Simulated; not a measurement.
Method: DFT PBE, scalar-relativistic, plane waves, PAW. All cells share a 420 eV cutoff and Γ-centred k meshes spaced at most about 0.3 Å⁻¹ (about 0.25 or finer for metals, 2π included). No spin polarisation.

All energies are static (0 K, no zero-point motion).

Task: Order these relaxed structures of Ta2B2O by energy, lowest first, with the energy over the lowest of them.
1. Space group P-1 (No. 2), triclinic, a = 3.031 Å, b = 5.576 Å, c = 6.481 Å, α = 105.0°, β = 102.3°, γ = 90.5°. Around Ta on its first site lie 2 O at 2.19–2.22 Å, 6 B at 2.38–2.45 Å, 7 Ta at 3.03–3.26 Å and 1 O at 3.15 Å; Ta on its second site has 2 O at 2.19–2.25 Å, 6 B at 2.38–2.46 Å, 1 O at 2.39 Å and 7 Ta at 3.03–3.26 Å; B on its first site has 3 B at 1.76–1.83 Å and 6 Ta at 2.38–2.46 Å; O is surrounded by 4 Ta at 2.19–2.25 Å, 1 Ta at 2.39 Å and 2 O at 2.42–2.49 Å; 1 more site not described.
2. Space group P2/m (No. 10), monoclinic, a = 5.404 Å, b = 3.080 Å, c = 6.698 Å, β = 103.6°. Ta on its first site has 2 O at 2.12 Å, 6 B at 2.39–2.42 Å and 7 Ta at 3.08–3.18 Å; Ta on its second site is surrounded by 2 O at 2.13–2.20 Å, 6 B at 2.41–2.43 Å and 7 Ta at 3.08–3.25 Å; B on its first site is surrounded by 3 B at 1.78–1.81 Å and 6 Ta at 2.39–2.43 Å; around O lie 4 Ta at 2.12–2.20 Å and 1 O at 2.36 Å; 1 more site not described.

Result: 2 (0 meV/atom), 1 (53 meV/atom). Counting B or Ta atoms around O (for each partner element, those within 1.25 times its shortest distance or 1.15 times the sum of covalent radii, where it is the nearest in units of that sum or under 1.3): cell 2 has O 4; cell 1 has O 5. Cell 2 and cell 1 both hold B–B nets. Origin: cell 1 and cell 2, each invented, then shaken at random and relaxed again.

Spin–orbit coupling, which can matter for Ta, is left out. Cells relaxed within their symmetry can be saddle points. Some candidate types were left out of the draw beforehand, so a known form may be missing.
